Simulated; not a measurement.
Level of theory: DFT PBE, scalar-relativistic, plane waves, PAW. Settings: cutoff 420 eV, Γ-centred meshes spaced at most about 0.3 Å⁻¹, and about 0.25 Å⁻¹ or finer for metals (2π included), Gaussian smearing. No spin polarisation.

All energies are static (0 K, no zero-point motion).

Question: Which of these relaxed structures of Ta2SiOF2 is the lowest in energy?
1.

Space group P4mm (No. 99). a = 4.047 Å, b = 4.047 Å, c = 6.090 Å, α = 90.00°, β = 90.00°, γ = 90.00°
```json
{"atom": "Ta", "site": "2c", "symmetry": "2mm.", "x": "0.5000", "y": "0.0000", "z": "0.0130"}
{"atom": "Si", "site": "1a", "symmetry": "4mm", "x": "0.0000", "y": "0.0000", "z": "0.2687"}
{"atom": "O", "site": "1b", "symmetry": "4mm", "x": "0.5000", "y": "0.5000", "z": "0.8855"}
{"atom": "F", "site": "1a", "symmetry": "4mm", "x": "0.0000", "y": "0.0000", "z": "0.5404"}
{"atom": "F", "site": "1b", "symmetry": "4mm", "x": "0.5000", "y": "0.5000", "z": "0.2779"}
```

2.

Space group P-3m1 (No. 164). a = 3.656 Å, b = 3.656 Å, c = 6.483 Å, α = 90.00°, β = 90.00°, γ = 120.00°
| atom | site | symmetry | x | y | z |
| --- | --- | --- | --- | --- | --- |
| Ta | 2d | 3m. | 0.6667 | 0.3333 | 0.7118 |
| Si | 1a | -3m. | 0.0000 | 0.0000 | 0.0000 |
| O | 1b | -3m. | 0.0000 | 0.0000 | 0.5000 |
| F | 2d | 3m. | 0.6667 | 0.3333 | 0.2863 |

3.

Space group P4/mmm (No. 123). a = 4.737 Å, b = 4.737 Å, c = 4.140 Å, α = 90.00°, β = 90.00°, γ = 90.00°
```
atom  site  symmetry       x       y       z
  Ta    2f      mmm. 0.5000  0.0000  0.0000
  Si    1c     4/mmm  0.5000  0.5000  0.0000
   O    1a     4/mmm  0.0000  0.0000  0.0000
   F    2e      mmm. 0.5000  0.0000  0.5000
```

Answer: 3. The next of these, cell 1, lies 49 meV/atom higher. All come from invented guesses. The lowest form computed isn't among them: it has space group P3m1 (No. 156), 16.7 Å³/atom and lies 108 meV/atom below the best shown.

No dispersion correction is applied, so the spacing and binding between layers, chains or molecules are poorly described (P4mm), and this can change margins and order among such cells. These runs have no spin–orbit coupling, which can matter for Ta. Cells relaxed within their symmetry can be saddle points. Some types were kept out of the candidates beforehand, so the set may lack a known form.
